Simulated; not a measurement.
Method: DFT PBE, scalar-relativistic, plane waves, PAW. Cutoff 420 eV, Γ-centred meshes of about 0.25 Å⁻¹ or finer for metals and 0.3 Å⁻¹ for insulators (2π included), Gaussian smearing. No spin polarisation.

All energies are static (0 K, no zero-point motion).

Two relaxed structures of Sn3Bi2O3:

A.

```yaml
crystal:
  lattice:
    - [3.86391, 0.00000, 0.00000]
    - [0.00000, 3.86391, 0.00000]
    - [0.00000, 0.00000, 24.87030]
  atoms:
    - { symbol: Sn, position: [0.00000, 0.50000, 0.04668] }
    - { symbol: Sn, position: [0.50000, 0.00000, 0.95332] }
    - { symbol: Sn, position: [0.00000, 0.50000, 0.84352] }
    - { symbol: Sn, position: [0.50000, 0.00000, 0.74986] }
    - { symbol: Sn, position: [0.50000, 0.00000, 0.15648] }
    - { symbol: Sn, position: [0.00000, 0.50000, 0.25014] }
    - { symbol: Bi, position: [0.00000, 0.50000, 0.62745] }
    - { symbol: Bi, position: [0.50000, 0.00000, 0.55893] }
    - { symbol: Bi, position: [0.50000, 0.00000, 0.37255] }
    - { symbol: Bi, position: [0.00000, 0.50000, 0.44107] }
    - { symbol: O, position: [0.50000, 0.50000, 0.00000] }
    - { symbol: O, position: [0.00000, 0.00000, 0.00000] }
    - { symbol: O, position: [0.50000, 0.50000, 0.79703] }
    - { symbol: O, position: [0.00000, 0.00000, 0.79703] }
    - { symbol: O, position: [0.00000, 0.00000, 0.20297] }
    - { symbol: O, position: [0.50000, 0.50000, 0.20297] }
```

B.

```yaml
crystal:
  lattice:
    - [3.59567, 0.00000, 0.00000]
    - [-1.79784, 3.11394, 0.00000]
    - [0.00000, 0.00000, 15.67509]
  atoms:
    - { symbol: Sn, position: [0.66667, 0.33333, 0.33231] }
    - { symbol: Sn, position: [0.33333, 0.66667, 0.66769] }
    - { symbol: Sn, position: [0.00000, 0.00000, 0.50000] }
    - { symbol: Bi, position: [0.33333, 0.66667, 0.10069] }
    - { symbol: Bi, position: [0.66667, 0.33333, 0.89931] }
    - { symbol: O, position: [0.66667, 0.33333, 0.17018] }
    - { symbol: O, position: [0.33333, 0.66667, 0.82982] }
    - { symbol: O, position: [0.00000, 0.00000, 0.00000] }
```

Problem. Which is lower in energy, and by how much?

Solution. A is lower, by 0.34 eV/atom. A has space group P4/nmm (No. 129), 23.2 Å³/atom and no gap on its mesh; B has space group P-3m1 (No. 164), 21.9 Å³/atom and no gap. Counting O atoms around Bi and Sn (those within 1.25 times the shortest such distance or 1.15 times the sum of covalent radii, 1.27 where that leaves under three; a plus sign parts nearer from farther groups; the shortest distance is added where it exceeds 1.18 times the sum of covalent radii; a slash parts the counts of unlike sites), A has Sn 4, Bi 4 from 4.6 Å/4+8 from 6.2 Å and B has Sn 1 from 2.5 Å/6+6 from 5.6 Å, Bi 3+3. Both come from trial cells of a structure search.

Weakly bound directions are ill-defined at this level, which has no dispersion term (P4/nmm), and this can change margins and order among such cells. These runs have no spin–orbit coupling, which can matter for Bi. Cells relaxed within their symmetry can be saddle points.

Of two of the runs behind this (PBE cell relaxation; inputs of 8 to 16 atoms), the shorter needed 3.7 min of wall time and the longer 16 min, on one thread of Arm Neoverse V2. Launch command: `dft run input.yaml --threads 1 --pin off --max-ram 2560MiB --backend cpu --events-out ev --progress --plain --runs-dir out`. The hosts were shared with other jobs. The program was a development build.
